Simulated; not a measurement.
input.yaml

```yaml
crystal:
  lattice:
    - [-3.0365085188, 2.6165579365, 1.3549583995]
    - [2.6165579365, -3.0365085188, 1.3549583995]
    - [2.308533095, 2.308533095, -2.1240986601]
  atoms:
    - { symbol: Os, position: [0.9793040469, 0.0206959531, 1.0] }
    - { symbol: Os, position: [0.7706959531, 0.2293040469, 0.5] }
hamiltonian:
  xc: r2scan
  pseudopotentials:
    kind: paw_fr
    paw:
      Os: "pseudopotentials/Os.paw"
basis:
  ecutwfc: 500
  fft_grid_basis: typed
kpoints:
  mp_grid: { grid: [16, 16, 11], shift: [0, 0, 0] }
magnetization:
  noncollinear: true
  spin_orbit: true
scf:
  occupations: { method: fermi_dirac, width: 0.1 }
```

Output

```
Engine: dft, x86_64-unknown-linux-gnu
Pseudopotentials: kind: paw_fr
Pseudopotential: Os, paw_fr, valence charge 16, recommended cutoff 500 eV (meta_gga) 
Functional definition: r2SCAN
  parameter k0 = 0.174
  parameter k1 = 0.065
  parameter a1 = 4.9479
  exchange = r2scan_x(k0 = k0, k1 = k1, a1 = a1)
  correlation = r2scan_c
non-collinear run that drives no moment, with spin-orbit: no starting moment large enough to seed its density (crystal.atoms[].spin), no starting occupations that ask for one, no magnetisation constraint and no magnetic field, so the semilocal B_xc is pinned to zero
Crystal: 2 atoms, lattice volume = 30.323 Å³
Basis set: ecut = 500 eV, 767 PW (Γ), exchange–correlation on 128×128×120 points (64 copies of the dense FFT grid, shifted against one another)
Bands: 40, of which v1, the nominal top of the filled ones, is band 32 counted from 1 (31 counted from 0)
Symmetry: 4 space group operations + 4 with time reversal
Magnetic group: BNS 15.86 (UNI 93), of the structure as read, at distance tolerance 3.1e-5 Å
k-points: 753 of 2816
Projection manifold: j_resolved (fully-relativistic pseudo-atomic orbitals)
Non-local potential: Os, projectors of the file, l = 0: 3, l = 1: 4, l = 2: 4, l = 3: 2
PAW form: soft (Blöchl's): semilocal exchange-correlation on the pseudo side does not see the compensation charge
PAW frozen core: Os, regenerated for the run's functional (the file was generated under x = pbe(κ = 0.804, μ = 0.2195149727645171), c = pbe(β = 0.06672455060314922))
PAW one-centre angular grid: Os, 590 points (default); XC on 160 Gauss nodes
Initial density: superposition of atomic densities (chi_scale 0.1, normalization cell)
Initial wavefunctions: pseudopotential atomic-orbital guess
Functional: x = r2scan, c = r2scan; τ floored in thin density (d = 2e-4 eV/Å³)
iter 1 solved again at ethr=2.34e-3 eV; its pass at ethr=3.10e-3 eV (dr2=7.49e-1 eV) is discarded
SCF iter   1: F=—  HF=-22745.271271 eV  |F-HF|=—  |Δ(HF+E_count)|=         —  Δρ=5.05e-2  dr2=7.67e-1  dr2_τ=1.52e-2  dr2_m=0.00e0 (ungated)  ethr=2.34e-3  |M|=0.00e0 ∫|m|=0.00e0 μB  |m|>n=0.0e0 m-floor=0.0e0 τ_xc=0.0e0  β_m=0.30  ⟨swp⟩=1.0  Hψ=86770  notcnv=0
SCF iter   2: F=—  HF=-22745.244495 eV  |F-HF|=—  |Δ(HF+E_count)|=   2.68e-2  Δρ=3.77e-2  dr2=4.28e-1  dr2_τ=4.39e-3  dr2_m=0.00e0 (ungated)  ethr=2.34e-3  |M|=0.00e0 ∫|m|=0.00e0 μB  |m|>n=0.0e0 m-floor=0.0e0 τ_xc=0.0e0  β_m=0.65  ⟨swp⟩=2.0  Hψ=17432  notcnv=0
SCF iter   3: F=—  HF=-22745.222442 eV  |F-HF|=—  |Δ(HF+E_count)|=   2.21e-2  Δρ=6.63e-3  dr2=1.89e-2  dr2_τ=7.12e-4  dr2_m=0.00e0 (ungated)  ethr=1.34e-3  |M|=0.00e0 ∫|m|=0.00e0 μB  |m|>n=0.0e0 m-floor=0.0e0 τ_xc=0.0e0  β_m=0.57  ⟨swp⟩=2.4  Hψ=26418  notcnv=0
SCF iter   4: F=—  HF=-22745.218455 eV  |F-HF|=—  |Δ(HF+E_count)|=   3.99e-3  Δρ=2.48e-3  dr2=1.89e-3  dr2_τ=5.39e-5  dr2_m=0.00e0 (ungated)  ethr=5.90e-5  |M|=0.00e0 ∫|m|=0.00e0 μB  |m|>n=0.0e0 m-floor=0.0e0 τ_xc=0.0e0  β_m=0.58  ⟨swp⟩=2.0  Hψ=23704  notcnv=0
SCF iter   5: F=—  HF=-22745.218516 eV  |F-HF|=—  |Δ(HF+E_count)|=   6.01e-5  Δρ=5.75e-4  dr2=4.35e-5  dr2_τ=2.03e-6  dr2_m=0.00e0 (ungated)  ethr=5.91e-6  |M|=0.00e0 ∫|m|=0.00e0 μB  |m|>n=0.0e0 m-floor=0.0e0 τ_xc=0.0e0  β_m=0.68  ⟨swp⟩=2.0  Hψ=21085  notcnv=0
SCF iter   6: F=—  HF=-22745.218559 eV  |F-HF|=—  |Δ(HF+E_count)|=   4.30e-5  Δρ=1.07e-4  dr2=1.58e-6  dr2_τ=4.80e-8  dr2_m=0.00e0 (ungated)  ethr=1.36e-7  |M|=0.00e0 ∫|m|=0.00e0 μB  |m|>n=0.0e0 m-floor=0.0e0 τ_xc=0.0e0  β_m=0.74  ⟨swp⟩=2.2  Hψ=23627  notcnv=0
SCF iter   7: F=-22745.218561 eV  HF=-22745.218561 eV  |F-HF|=8.92e-8  |Δ(HF+E_count)|=   2.22e-6  Δρ=2.04e-5  dr2=5.69e-8  dr2_τ=2.30e-9  dr2_m=0.00e0 (ungated)  ethr=3.13e-10  |M|=0.00e0 ∫|m|=0.00e0 μB  |m|>n=0.0e0 m-floor=0.0e0 τ_xc=0.0e0  ⟨swp⟩=1.8  Hψ=46628  notcnv=0
SCF 1 converged in 7 iterations: F = -22745.218561 eV  dr2 = 5.69e-8
SCF converged after 7 iterations
Magnetization: |M| = 0.0000 μB,  M = (+0.0000, +0.0000, +0.0000) μB
Absolute magnetization: 0.0000 μB (∫|m|)
  site 0: m = (+0.0000, +0.0000, +0.0000) μB, |m| = 0.0000 μB  (R = 1.06 Å)
  site 1: m = (+0.0000, +0.0000, +0.0000) μB, |m| = 0.0000 μB  (R = 1.06 Å)
Free energy (F): -22745.218561 eV
Harris-Foulkes:  -22745.218561 eV  (|F-HF|=8.92e-8)
Internal energy: -22745.179998 eV  (E = F + TS)
E sigma→0 (E₀):  -22745.199279 eV
Entropy (-TS):   -0.038563 eV (-19.282 meV/atom)
Fermi energy:    23.470516 eV
--- Per-component energies (eV) ---
  E_band       = -243.225819
  E_kinetic    = 1125.459760
  E_local      = -1882.761082  (includes V_loc(G=0)·N_el)
  E_nonlocal   = -19.031720
  E_hartree    = 775.162051
  E_xc         = -505.439362
  E_vxc        = -627.791804  (∫ρ·V_xc dr)
  E_paw        = -18016.136073  (= ΣΔE_a)
  E_vpaw       = -426.098008  (= ΣTr[D̂ρ^β])
  E_aug_tail   = -0.000256  (compensation charges beyond the density's cutoff)
  E_vtau       = 36.671166  (kinetic-family band-sum trace: ∫τ·v_τ [+ j·A + Jᵃ·Aᵃ] dr)
  E_ewald      = -4221.628675
  E_core_change = -0.804640  (= ΣΔE_core)
  E_smearing   = -0.038563  (= −TS)
  E_closure    = 0.000000  (closes the sum)
  Σ components = -22745.218561   (vs F -22745.218561, Δ=0.00e0)
```

Launched by

```sh
dft run input.yaml --threads 1 --pin off --max-ram 3584MiB --backend cpu --events-out ev --progress --plain --runs-dir out
```

On 1 thread of Intel(R) Xeon(R) Platinum 8259CL CPU @ 2.50GHz (Skylake/Cascade Lake) (shared host) this took about 310 s of wall time and 310 s of CPU time.
